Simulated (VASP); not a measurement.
The system is AlGaO3.

```
CELL_PARAMETERS angstrom
-2.44476 4.23444 0.00000
-4.88951 0.00000 0.00000
-2.44476 1.41148 4.44896
ATOMIC_POSITIONS crystal
Ga 0.35210 0.35210 0.94371
Ga 0.14790 0.14790 0.55629
Al 0.85210 0.85210 0.44371
Al 0.64790 0.64790 0.05629
O 0.25000 0.55615 0.25000
O 0.44385 0.05615 0.75000
O 0.55615 0.94385 0.25000
O 0.94385 0.25000 0.25000
O 0.05615 0.75000 0.75000
O 0.75000 0.44385 0.75000
```

The cell comes from a database or a generator and needn't be the stable form of this composition.

```yaml
Program: VASP 6.6.1
Task: relaxation of cell and atoms
Functional: PBE
Potentials_or_basis: VASP PAW PBE potentials, release 64 (Ga_d, Al, O)
Cutoff: 600 eV
k_mesh: 6 × 6 × 6
Occupations: gaussian, width 0.02 eV
Spin: no spin polarisation
```

At the start: pressure 5.9 GPa; volume 9.21 Å³/atom.

Q: How do energy, volume and symmetry change on relaxing?

A: Over 10 steps the energy falls by 31.0 meV/atom and the volume is 9.41 Å³/atom (+2.1 %); space group R32 (No. 155, to 0.05 Å).

The path:
```tsv
step	energy change (eV)	largest force (eV/Å)	pressure (GPa)	volume (Å³)
1	0.0000	1.4565	5.92	92.11
2	-0.2567	0.1756	-5.48	96.72
3	-0.2844	0.2322	-3.14	95.57
4	-0.3042	0.1485	1.37	93.53
5	-0.3076	0.1063	0.08	94.08
6	-0.3097	0.0554	0.10	94.06
7	-0.3102	0.0444	0.09	94.04
8	-0.3104	0.0152	-0.05	94.12
9	-0.3104	0.0156	-0.03	94.11
10	-0.3105	0.0034	0.00	94.09
```

Final structure:
```
Ga Al O
1.0
    -2.46942    4.27717    0.00000
    -4.93885    0.00000    0.00000
    -2.46942    1.42572    4.45418
Ga Al O
2 2 6
Direct
  0.35481 0.35481 0.93557
  0.14519 0.14519 0.56443
  0.85326 0.85326 0.44022
  0.64674 0.64674 0.05978
  0.25000 0.56781 0.25000
  0.45719 0.04281 0.75000
  0.56781 0.93219 0.25000
  0.93219 0.25000 0.25000
  0.04281 0.75000 0.75000
  0.75000 0.45719 0.75000
```

Run time: the PBE cell relaxation behind this (10 atoms in its input) took 11 min on 4 MPI ranks of AMD EPYC 7R43 (Zen 3). Launch command: `mpirun -np 4 vasp_std > vasp.out`. The host was shared, so the time is rough.
